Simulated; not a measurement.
# YbO: what a change of scf.occupations, scf.max_iter does

All numbers are calculated (PBEsol, no spin polarisation, no spin-orbit coupling; PAW set soft_2, 420 eV, k-mesh 12×12×12), not measured. These are the settings of the reference run.

Cell:

```yaml
crystal:
  lattice:
    - [0.00000, 2.36329, 2.36329]
    - [2.36329, 0.00000, 2.36329]
    - [2.36329, 2.36329, 0.00000]
  atoms:
    - { symbol: Yb, position: [0.50000, 0.50000, 0.50000] }
    - { symbol: O, position: [0.00000, 0.00000, 0.00000] }
```

The reference run of this cell is solved again as a single point with these keys changed:

| key | reference run | changed run |
| --- | --- | --- |
| scf.occupations | {method: gaussian, width: 0.05} | not typed |
| scf.max_iter | not typed | 50 |

Problem. Does this change matter?

Solution. It is refused before the calculation starts. Message: Error: YAML parse error: `scf.occupations.method` is required: fixed only where the cell keeps a band gap throughout the run, explicit beside scf.occupations.values (under evaluate: without them), else a smearing such as fermi_dirac (scf.occupations.width is optional; its entry in the input reference gives the default)
